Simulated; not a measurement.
A N vacancy in wurtzite GaN, 95 atoms, charge +2

All numbers come from an electronic-structure code (PAW, plane waves, no spin–orbit coupling) at the single k point (¼, ¼, ¼) without its symmetry partners. The atoms were relaxed with PBEsol in a fixed cell; other functionals are single points on those atoms unless said otherwise. The valence top and gap of the host come from its small cell on a dense mesh, with the band extrema sought between the mesh points, lined up by the mean potential, PBEsol gap 1.87 eV, HSE06 gap 3.19 eV. The charge correction uses an assumed dielectric constant of 9.5.

Cell: a = 9.548 Å, b = 11.025 Å, c = 10.371 Å, α = 90.00°, β = 90.00°, γ = 90.00°.

Nearest atoms after relaxation, from the placed atom (for vacancies from the middle of the vacant sites): Ga at 2.12 Å, Ga at 2.12 Å, Ga at 2.14 Å, Ga at 2.19 Å, N at 3.17 Å, N at 3.18 Å, N at 3.18 Å, N at 3.18 Å.

Chemical potentials μ are those of reference phases of the elements at zero temperature by the same functional (the usual solids, diamond for C, grey Sn, and the molecules H2, N2, O2, F2, Cl2, Br2 and S8).

```csv
functional,E(defect) − E(host) − Σ nμ + q·E_VBM (eV),monopole (eV),alignment (eV),formation energy at E_F = VBM (eV),moment (μB),"wall time, shared host"
PBEsol,1.57,0.83,-0.32,2.08,1.0,9.6 s on NVIDIA GB200 (relaxation)
HSE06,0.20,0.83,-0.28,0.75,1.0,70 s on NVIDIA GB200
```

HSE06 one-electron levels near the gap (the ten most localised at most), from the host's valence top, not corrected for the charge's images:

```tsv
level (eV)	spin	filling	atoms sharing it	element of the atom with most weight
-0.21	up	1.00	50.9	spread
-0.20	down	1.00	51.5	spread
-0.11	up	1.00	50.5	spread
-0.11	down	1.00	51.2	spread
0.36	up	1.00	15.1	Ga
1.68	down	0.00	12.3	Ga
```

All elements are taken at their own reference at once; growth conditions shift these energies, within the limits that competing phases set.

One k point and a cell of this size can leave errors of several tenths of an eV in such numbers.
